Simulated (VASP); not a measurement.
# Settings for TiO₂: density of states

TiO₂, P4_2/mnm (no. 136), 6 atoms in the cell. PBEsol; PAW potentials Ti_sv, O (PBE set). VASP 6.6.1.

Wanted: density of states by 0.5 eV bins within 20 %.

What the run is for: density of states.

Caution: the series after EDIFF ran at its loose choice, so their scatter is partly unfinished convergence.

POSCAR:
```
TiO2
1.0
    4.5998373239      0.0000000000      0.0000000000
    0.0000000000      4.5998373239      0.0000000000
    0.0000000000      0.0000000000      2.9592135600
Ti O
2 4
Direct
    0.0000000000      0.0000000000      0.5000000000
    0.5000000000      0.5000000000      0.0000000000
    0.3043213200      0.3043213200      0.5000000000
    0.1956786800      0.8043213200      0.0000000000
    0.8043213200      0.1956786800      0.0000000000
    0.6956786800      0.6956786800      0.5000000000
```

The series start from Plane-wave cutoff (eV): 460; k-point mesh: 8 × 8 × 12; Energy points (NEDOS): 2001; Occupations for the DOS: ISMEAR=-5; Electronic threshold (eV): 1e-6; Precision mode (PREC): Accurate. Each series keeps the choices made before it, and each single choice may use up half of a tolerance. Times cover all steps of a run.

## Plane-wave cutoff (eV)

| Plane-wave cutoff (eV) | Density of states by 0.5 eV bins, largest deviation against the largest value | Time (s) |
|---|---|---|
| 320 | 4.8 % | 30 |
| 400 | 1.1 % | 40 |
| 460 | 0.093 % | 54 |
| 520 | 0.15 % | 54 |
| 640 (reference) | 0 % | 81 |

Chosen: 320, the loosest value from which every tighter one stays within half of the tolerance.

## k-point mesh

| k-point mesh | Density of states by 0.5 eV bins, largest deviation against the largest value |
|---|---|
| 4 × 4 × 5 | 16 % |
| 4 × 4 × 7 | 12 % |
| 5 × 5 × 8 | 5.9 % |
| 7 × 7 × 10 | 3.6 % |
| 8 × 8 × 12 | 2.3 % |
| 10 × 10 × 15 | 1.4 % |
| 12 × 12 × 18 | 0.78 % |
| 14 × 14 × 22 (reference) | 0 % |

Chosen: 5 × 5 × 8.

## Energy points (NEDOS)

| Energy points (NEDOS) | Density of states by 0.5 eV bins, largest deviation against the largest value |
|---|---|
| 301 | 5 % |
| 501 | 2.1 % |
| 1001 | 0.73 % |
| 2001 | 0.21 % |
| 4001 (reference) | 0 % |

Chosen: 301.

## Occupations for the DOS

| Occupations for the DOS | Density of states by 0.5 eV bins, largest deviation against the largest value | Time (s) |
|---|---|---|
| ISMEAR=-5 | 0 % | 19 |
| ISMEAR=-4 | 0 % | 18 |
| ISMEAR=0 SIGMA=0.05 | 7.3 % | 19 |
| ISMEAR=0 SIGMA=0.1 | 7.8 % | 18 |
| ISMEAR=-15 SIGMA=0.025 | 0 % | 21 |

Chosen: ISMEAR=-5; no other choice that stays within half of the tolerance saves 30 % of the time.

## Electronic threshold (eV)

| Electronic threshold (eV) | Density of states by 0.5 eV bins, largest deviation against the largest value | Time (s) |
|---|---|---|
| 0.001 | 1.9 % | 20 |
| 0.0001 | 0.69 % | 23 |
| 1e-5 | 0.29 % | 23 |
| 1e-6 (reference) | 0 % | 19 |

Chosen: 0.001.

## Precision mode (PREC)

| Precision mode (PREC) | Density of states by 0.5 eV bins, largest deviation against the largest value | Time (s) |
|---|---|---|
| Normal | 0.22 % | 12 |
| Accurate (reference) | 0 % | 20 |

Chosen: Normal.

## All choices together

| Input | Density of states by 0.5 eV bins, largest deviation against the largest value | Time (s) |
|---|---|---|
| the program's defaults in the DOS step but for cutoff and precision (naive) | 54 % | 23 |
| chosen settings | 8.2 % | 12 |
| reference settings throughout | 0 % | 240 |

The tolerance is met.

## The input

INCAR.step1:
```
SYSTEM = TiO2
GGA      = PS             ! functional
ISMEAR   = 0              ! smearing method
SIGMA    = 0.03           ! smearing width, eV
LWAVE    = .FALSE.        ! write WAVECAR
LCHARG   = .TRUE.         ! write CHGCAR
NBANDS   = 48             ! bands
PREC     = Normal         ! precision mode
LASPH    = .TRUE.         ! aspherical terms in the spheres
LREAL    = .FALSE.        ! projectors in reciprocal space
ALGO     = Normal         ! electronic algorithm
EDIFF    = 0.001          ! SCF threshold, eV
NELM     = 120            ! most SCF steps
GGA_COMPAT= .FALSE.      
ENCUT    = 320            ! plane-wave cutoff, eV
EFERMI   = MIDGAP       
LMAXMIX  = 4              ! l up to which the mixer works
KPAR     = 4             
```

INCAR.step2, as INCAR.step1 but for:
```
- ISMEAR = 0
- SIGMA = 0.03
- LCHARG = .TRUE.
+ ISMEAR = -5
+ LCHARG = .FALSE.
+ NEDOS = 301
+ LORBIT = 11
+ EMIN = -8.3932
+ EMAX = 13.6068
+ ICHARG = 11
```

KPOINTS.step1:
```
k-points
0
Gamma
  5 5 8
```

KPOINTS.step2:
```
Automatic mesh
0
Gamma
  5 5 8
  0 0 0
```

Commands (each step's output is kept before the next begins):
```
cat potpaw_PBE.64/Ti_sv/POTCAR potpaw_PBE.64/O/POTCAR > POTCAR
cp INCAR.step1 INCAR
cp KPOINTS.step1 KPOINTS
mpirun -np 4 vasp_std > vasp.out
cp INCAR.step2 INCAR
cp KPOINTS.step2 KPOINTS
mpirun -np 4 vasp_std > vasp.out
```

The chosen input took VASP 6.6.1 12 s on 4 cores (Intel Xeon Platinum 8259CL @ 2.50GHz (Skylake/Cascade Lake)), a shared host.
